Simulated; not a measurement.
# MoSSe: the cell at several levels of theory

An exercise on one series of results from a longer session: the logs are not shown, and one member is left open.

The runs shown are made with an electronic-structure code. PAW datasets, plane waves, zero pressure. The calculation is spin-unpolarised, and the structure need not be a phase that has been made.

### The system as given

In-plane lattice: a = 3.994 Å, b = 3.994 Å, γ = 120.0°; thickness between the outer nuclei 3.25 Å. Near Mo stand 3 Se at 2.82 Å and 3 S at 2.82 Å; near S stand 3 Mo at 2.82 Å; near Se stand 3 Mo at 2.82 Å.

Structure file:

```
Mo S Se
1.0
     3.99382    0.00000    0.00000
    -1.99691    3.45875    0.00000
     0.00000    0.00000   18.00000
Mo S Se
1 1 1
Direct
  0.00000 0.00000 0.50000
  0.33333 0.66667 0.59016
  0.66667 0.33333 0.40984
```
The sheet repeats along a and b alone.

The first run:

File input.yaml:

```yaml
crystal:
  lattice:
    - [3.99381887, 0.0, 0.0]
    - [-1.996909435, 3.4587485995, 0.0]
    - [0.0, 0.0, 18.0]
  atoms:
    - { symbol: Mo, position: [0.0, 0.0, 0.5] }
    - { symbol: S, position: [0.3333333333, 0.6666666667, 0.5901578047] }
    - { symbol: Se, position: [0.6666666667, 0.3333333333, 0.4098421953] }
  periodic: [true, true, false]
kpoints:
  mp_grid: { grid: [6, 6, 1] }
hamiltonian:
  xc: pbe
scf:
  occupations: { method: fermi_dirac, width: 0.02 }
relax:
  f_tol: 0.005
  cell: {}
```

Steps of the session up to this table: Relaxation with PBE; r2SCAN: cell and atoms; PBEsol: cell and atoms; Relaxation with LDA; HSE06: cell and atoms.

One of the session's tables, all rows but one given; the rest of the session is left out.

| level | a (Å) | area (Å²/atom) |
| --- | --- | --- |
| PBE | 3.223 | 2.998 |
| r2SCAN | 3.253 | 3.054 |
| PBEsol | 3.160 | 2.882 |
| LDA | 3.135 | 2.837 |
| HSE06 | ? | ? |

Estimate the missing values for HSE06.

**Answer.** a (Å): 3.185; area (Å²/atom): 2.928. In the column «a (Å)» it lies between PBEsol (3.160) and PBE (3.223).

**Reading.** The first relaxation changed the area by -34.9 % from the start. LDA gives the smallest cell and r2SCAN the largest; they differ by 7.6 % in area, a mean of 3.7 % in length. LDA's area lies 5.4 % below PBE's. The meshes differ: PBE 6×6×1, r2SCAN 12×12×1, PBEsol 12×12×1, LDA 12×12×1, HSE06 6×6×1.

Caveats from the session: Warnings in the runs' records: band table not solved further, slab cell height set, filled band counts differ across k points.
